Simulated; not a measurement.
# How CsI answers to pressure

```yaml
crystal:
  lattice:
    - [0.00000, 3.92710, 3.92710]
    - [3.92710, 0.00000, 3.92710]
    - [3.92710, 3.92710, 0.00000]
  atoms:
    - { symbol: Cs, position: [0.00000, 0.00000, 0.00000] }
    - { symbol: I, position: [0.50000, 0.50000, 0.50000] }
```

The conventional cell has a = 7.854 Å, b = 7.854 Å, c = 7.854 Å, α = 90.00°, β = 90.00°, γ = 90.00°. Cs (atom 1) has 6 I at 3.93 Å as nearest neighbours. I (atom 2) is surrounded by 6 Cs at 3.93 Å.

The cell was built from the rocksalt type and relaxed in the same program, and has space group Fm-3m; it needn't be a known or the stable phase.

Spin–orbit coupling is left out, though it moves levels of the heavy atoms by tenths of an eV or more.

The calculation used DFT, PBE, all-electron LAPW, scalar-relativistic.

The runs use a Γ-centred 9×9×9 k mesh, Fermi–Dirac smearing of 0.05 eV, basis error target 0.25 meV/atom, no spin polarisation.

The cell is scaled evenly with fractional coordinates held. Semilocal gaps are too small, but their slopes carry over better.

```
V/V(cell)  P (GPa)  gap on the k mesh (eV)
   0.9700     0.28                   3.933
   1.0000     0.01                   3.870
   1.0300    -0.22                   3.810
   1.0600    -0.41                   3.753
```

(1) From the rows at 0.9700 and 1.0300, what is the bulk modulus at the cell's volume?

(2) What are the gap's volume deformation potential and pressure coefficient?

(3) Predict the row at V/V(cell) = 0.9405. How far is a linear estimate of P off?

## Answers

(1) B = −ΔP/Δln V = −[(-0.22) − (0.28)]/0.06002 = 8.3 GPa.

(2) dEg/dln V = (3.810 − 3.933)/0.06002 = -2.05 eV, and dEg/dP = −(dEg/dln V)/B = 247 meV/GPa: pressure widens the gap.

(3) P = 0.60 GPa, gap 4.000 eV. The linear estimate P(cell) − B ln(V/V(cell)) = 0.52 GPa misses by 0.08 GPa, since the modulus grows under compression.

Time and hardware: 5 timed runs behind this (inputs of 2 atoms) took 9.7 to 19 s of wall time each (median 9.9 s), on one thread of Arm Neoverse V2. Launch command: `dft run input.yaml --threads 1 --pin off --max-ram 2048MiB --backend cpu --events-out ev --progress --plain --runs-dir out`. The hosts were shared, so the times are rough. The program was a development build.
